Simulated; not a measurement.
An input:

```yaml
crystal:
  lattice:
    - [0.0, 2.880294466, 2.880294466]
    - [2.880294466, 0.0, 2.880294466]
    - [2.880294466, 2.880294466, 0.0]
  atoms:
    - { symbol: Pd, position: [0.125, 0.125, 0.125], spin: 0.422 }
    - { symbol: Pd, position: [0.875, 0.875, 0.875], spin: 0.422 }
hamiltonian:
  xc: lda
  pseudopotentials:
    kind: paw
    paw:
      Pd: "pseudopotentials/Pd.paw"
basis:
  ecutwfc: 420
  fft_grid_basis: typed
kpoints:
  mp_grid: { grid: [11, 11, 11], shift: [0, 0, 0] }
magnetization:
  spin_polarized: true
scf:
  occupations: { method: fermi_dirac, width: 0.05 }
  lower_state_search: "off"
output:
  stress: true
  write_density: true
  write_potential: true
  elf: true
  volumetric_format: npy
```

and its output:

```
Warning: the record states the generating functional pbe (its physics header spells it `PBE`), which answers neither for hamiltonian.xc's functional nor for the lda family's — results may be inconsistent (PPs are generated against a specific XC)
Engine: dft, x86_64-unknown-linux-gnu
Pseudopotentials: kind: paw
Pseudopotential: Pd, paw, valence charge 18, recommended cutoff 420 eV (normal) 
Functional definition: SPW92
  exchange = slater_x
  correlation = pw_c
Crystal: 2 atoms, lattice volume = 47.790 Å³
Basis set: ecut = 420 eV, 941 PW (Γ)
Bands: 23, of which v1, the nominal top of the filled ones, is band 18 counted from 1 (17 counted from 0)
Symmetry: 48 space group operations
Space group: Fd-3m (ITA 227), of the structure as read, at distance tolerance 3.6e-5 Å
Magnetic group: BNS 227.128 (UNI 1630), of the structure as read, at distance tolerance 3.6e-5 Å
k-points: 56 of 1331
Non-local potential: Pd, projectors of the file, l = 0: 2, l = 1: 2, l = 2: 2, l = 3: 1
PAW form: soft (Blöchl's): semilocal exchange-correlation on the pseudo side does not see the compensation charge
PAW frozen core: Pd, regenerated for the run's functional, and the local potential with it (the file was generated under x = pbe(κ = 0.804, μ = 0.2195149727645171), c = pbe(β = 0.06672455060314922))
PAW one-centre angular grid: Pd, 590 points (default); XC on 64 Gauss nodes
Initial density: superposition of atomic densities (chi_scale 0.1, normalization cell)
Starting moments: Σ|m| = 0.844 μB on 2 of 2 sites
Initial wavefunctions: pseudopotential atomic-orbital guess
Functional: x = slater, c = lda
SCF iter   1: F=—  HF=-13689.202075 eV  |F-HF|=—  |Δ(HF+E_count)|=         —  Δρ=7.73e-2 (↑7.73e-2 ↓7.22e-2)  dr2=1.30e1  dr2_m=9.12e-3  M=0.743 μB ∫|m|=0.749 μB  β_m=0.30  ethr=3.10e-3  ⟨swp⟩=5.7  Hψ=10824  notcnv=0
SCF iter   2: F=—  HF=-13686.981036 eV  |F-HF|=—  |Δ(HF+E_count)|=    2.22e0  Δρ=3.60e-2 (↑3.29e-2 ↓3.60e-2)  dr2=2.93e0  dr2_m=2.24e-3  M=0.849 μB ∫|m|=0.854 μB  β_m=1.00  ethr=3.10e-3  ⟨swp⟩=2.4  Hψ=5284  notcnv=0
SCF iter   3: F=—  HF=-13686.328876 eV  |F-HF|=—  |Δ(HF+E_count)|=   6.52e-1  Δρ=1.20e-2 (↑1.20e-2 ↓1.15e-2)  dr2=1.35e-1  dr2_m=9.73e-4  M=0.885 μB ∫|m|=0.893 μB  β_m=1.00  ethr=3.10e-3  ⟨swp⟩=2.5  Hψ=4642  notcnv=0
SCF iter   4: F=—  HF=-13686.296678 eV  |F-HF|=—  |Δ(HF+E_count)|=   3.22e-2  Δρ=1.55e-3 (↑1.55e-3 ↓1.47e-3)  dr2=2.30e-3  dr2_m=7.91e-6  M=0.880 μB ∫|m|=0.891 μB  β_m=0.30  ethr=3.75e-4  ⟨swp⟩=2.1  Hψ=5626  notcnv=0  defer=6
SCF iter   5: F=—  HF=-13686.295845 eV  |F-HF|=—  |Δ(HF+E_count)|=   8.34e-4  Δρ=7.06e-4 (↑6.80e-4 ↓7.06e-4)  dr2=4.13e-4  dr2_m=8.77e-6  M=0.885 μB ∫|m|=0.896 μB  β_m=1.00  ethr=6.40e-6  ⟨swp⟩=2.3  Hψ=4649  notcnv=0  defer=6
SCF iter   6: F=—  HF=-13686.297011 eV  |F-HF|=—  |Δ(HF+E_count)|=   1.17e-3  Δρ=1.86e-4 (↑1.86e-4 ↓1.20e-4)  dr2=4.41e-6  dr2_m=8.54e-6  M=0.889 μB ∫|m|=0.901 μB  β_m=1.00  ethr=1.15e-6  ⟨swp⟩=2.2  Hψ=4165  notcnv=0  defer=6
SCF iter   7: F=—  HF=-13686.297107 eV  |F-HF|=—  |Δ(HF+E_count)|=   9.65e-5  Δρ=1.21e-4 (↑1.21e-4 ↓1.20e-4)  dr2=5.55e-7  dr2_m=5.69e-6  M=0.893 μB ∫|m|=0.905 μB  β_m=1.00  ethr=1.22e-8  ⟨swp⟩=2.0  Hψ=4164  notcnv=0  defer=6
SCF iter   8: F=—  HF=-13686.297166 eV  |F-HF|=—  |Δ(HF+E_count)|=   5.93e-5  Δρ=9.88e-5 (↑9.88e-5 ↓7.86e-5)  dr2=3.17e-7  dr2_m=3.42e-6  M=0.896 μB ∫|m|=0.908 μB  β_m=1.00  ethr=2.78e-10  ⟨swp⟩=8.8  Hψ=17215  notcnv=0
SCF iter   9: F=—  HF=-13686.297203 eV  |F-HF|=—  |Δ(HF+E_count)|=   3.69e-5  Δρ=8.22e-5 (↑6.75e-5 ↓8.22e-5)  dr2=1.69e-7  dr2_m=2.41e-6  M=0.898 μB ∫|m|=0.911 μB  β_m=1.00  ethr=8.81e-10  ⟨swp⟩=2.0  Hψ=4335  notcnv=0
SCF iter  10: F=—  HF=-13686.297226 eV  |F-HF|=—  |Δ(HF+E_count)|=   2.26e-5  Δρ=6.40e-5 (↑5.33e-5 ↓6.40e-5)  dr2=9.22e-8  dr2_m=1.48e-6  M=0.900 μB ∫|m|=0.913 μB  β_m=1.00  ethr=2.78e-10  ⟨swp⟩=7.1  Hψ=13822  notcnv=0
SCF iter  11: F=—  HF=-13686.297240 eV  |F-HF|=—  |Δ(HF+E_count)|=   1.42e-5  Δρ=4.89e-5 (↑4.89e-5 ↓4.16e-5)  dr2=4.63e-8  dr2_m=8.84e-7  M=0.901 μB ∫|m|=0.914 μB  β_m=0.30  ethr=2.56e-10  ⟨swp⟩=7.7  Hψ=14738  notcnv=0
Mixer restart at iter 11: flushing history
spin-set hold released at iteration 11 (site moments contracting): the magnetisation degrees of freedom join the quasi-Newton model from the next iteration; the mixer history was flushed
SCF iter  12: F=—  HF=-13686.297251 eV  |F-HF|=—  |Δ(HF+E_count)|=   1.06e-5  Δρ=6.01e-5 (↑5.62e-5 ↓6.01e-5)  dr2=1.27e-8  dr2_m=1.48e-6  M=0.902 μB ∫|m|=0.915 μB  β_m=0.65  ethr=1.29e-10  ⟨swp⟩=7.5  Hψ=14213  notcnv=0
SCF iter  13: F=—  HF=-13686.297263 eV  |F-HF|=—  |Δ(HF+E_count)|=   1.28e-5  Δρ=8.28e-5 (↑8.28e-5 ↓3.14e-5)  dr2=1.68e-6  dr2_m=1.35e-6  M=0.905 μB ∫|m|=0.918 μB  β_m=0.77  ethr=3.52e-11  ⟨swp⟩=8.6  Hψ=17104  notcnv=0
SCF iter  14: F=—  HF=-13686.297265 eV  |F-HF|=—  |Δ(HF+E_count)|=   1.22e-6  Δρ=9.06e-5 (↑1.93e-5 ↓9.06e-5)  dr2=5.18e-6  dr2_m=8.27e-7  M=0.906 μB ∫|m|=0.919 μB  β_m=0.66  ethr=3.52e-11  ⟨swp⟩=3.1  Hψ=6670  notcnv=0
iter 15 did not close the SCF: its close was put off for a magnetic moment that had not settled (scf_convergence_deferred on its scf_iter line)
SCF iter  15: F=-13686.297264 eV  HF=-13686.297264 eV  |F-HF|=2.63e-9  |Δ(HF+E_count)|=   8.48e-7  Δρ=2.00e-6 (↑1.39e-6 ↓2.00e-6)  dr2=2.50e-10  dr2_m=1.11e-9  M=0.907 μB ∫|m|=0.921 μB  β_m=0.83  ethr=3.52e-11  ⟨swp⟩=4.8  Hψ=15794  notcnv=0
SCF iter  16: F=-13686.297264 eV  HF=-13686.297264 eV  |F-HF|=1.24e-10  |Δ(HF+E_count)|=   2.72e-9  Δρ=4.96e-7 (↑3.89e-7 ↓4.96e-7)  dr2=6.39e-12  dr2_m=8.27e-11  M=0.907 μB ∫|m|=0.921 μB  ethr=1.00e-12  ⟨swp⟩=3.7  Hψ=11732  notcnv=0
SCF 1 converged in 16 iterations: F = -13686.297264 eV  dr2 = 6.39e-12
SCF converged after 16 iterations
Magnetization: 0.9073 μB (18.4537 up, 17.5463 down)
Absolute magnetization: 0.9206 μB (∫|ρ↑−ρ↓|, with the PAW one-centre terms)
Spin contamination: 0.0040 ħ² per cell (⟨S²⟩ above its minimum at these occupations)
Per-site moments (μB) at R_I (Å): [(0.4333631798584463, 1.0289433733984898), (0.43336317985844647, 1.0289433733984898)]
Free energy (F): -13686.297264 eV
Harris-Foulkes:  -13686.297264 eV  (|F-HF|=1.24e-10)
Internal energy: -13686.257548 eV  (E = F + TS)
E sigma→0 (E₀):  -13686.277406 eV
Entropy (-TS):   -0.039716 eV (-19.858 meV/atom)
Fermi energy:    9.980189 eV
--- Per-component energies (eV) ---
  E_band       = -618.226916
  E_kinetic    = 1025.724476
  E_local      = -5431.795409  (includes V_loc(G=0)·N_el)
  E_nonlocal   = 447.634756
  E_hartree    = 2211.972610
  E_xc         = -331.368157
  E_vxc        = -417.434688  (∫ρ·V_xc dr)
  E_paw        = -7247.034800  (= ΣΔE_a)
  E_vpaw       = -666.301884  (= ΣTr[D̂ρ^β])
  E_aug_tail   = 0.000432  (compensation charges beyond the density's cutoff)
  E_ewald      = -4362.752923
  E_core_change = 1.361468  (= ΣΔE_core)
  E_smearing   = -0.039716  (= −TS)
  E_closure    = -0.000000  (closes the sum)
  Σ components = -13686.297264   (vs F -13686.297264, Δ=0.00e0)
--- Stress (GPa, compression-positive) ---
       -5.927571      -0.000000       0.000000
        0.000000      -5.927571      -0.000000
        0.000000      -0.000000      -5.927571
  P = ⅓ Tr σ = -5.9276 GPa (-59.276 kbar)
--- Band table (eV; the first three rows and the last of 112) ---
  k-point 0 ↑: bands = ["-74.0838", "-73.9537", "-39.9717", "-39.9717", "-39.9717", "-39.6598", "-39.6598", "-39.6598", "5.2306", "6.4154", "6.4154", "6.5276", "6.5276", "6.5276", "8.4387", "8.4387", "8.4387", "9.6430", "9.6430", "21.5598", "21.5598", "21.5598", "22.0032"]
  k-point 1 ↑: bands = ["-74.0818", "-73.9556", "-39.9742", "-39.9742", "-39.9704", "-39.6614", "-39.6573", "-39.6573", "5.3502", "6.3203", "6.3203", "6.5297", "6.6544", "6.6544", "8.3971", "8.4272", "8.4272", "9.6436", "9.6436", "19.4089", "20.7973", "20.7973", "21.6282"]
  k-point 2 ↑: bands = ["-74.0762", "-73.9613", "-39.9809", "-39.9809", "-39.9669", "-39.6656", "-39.6506", "-39.6506", "5.6799", "6.2446", "6.2446", "6.5479", "6.8002", "6.8002", "8.3098", "8.4215", "8.4215", "9.6365", "9.6365", "17.1103", "19.9431", "19.9431", "21.2145"]
  k-point 55 ↓: bands = ["-73.6864", "-73.6742", "-39.6940", "-39.6874", "-39.4963", "-39.4543", "-39.2607", "-39.2546", "6.1759", "6.2460", "7.0500", "7.2129", "7.6628", "7.9500", "8.0836", "8.3031", "10.1527", "10.2032", "11.8911", "12.3906", "13.1863", "14.2955", "21.8775"]
```

Timing: the run behind this (2 atoms in its input) took 11 s of wall time on 2 threads of Intel Xeon Platinum 8375C (Ice Lake). The host was shared, and the program was a development build.
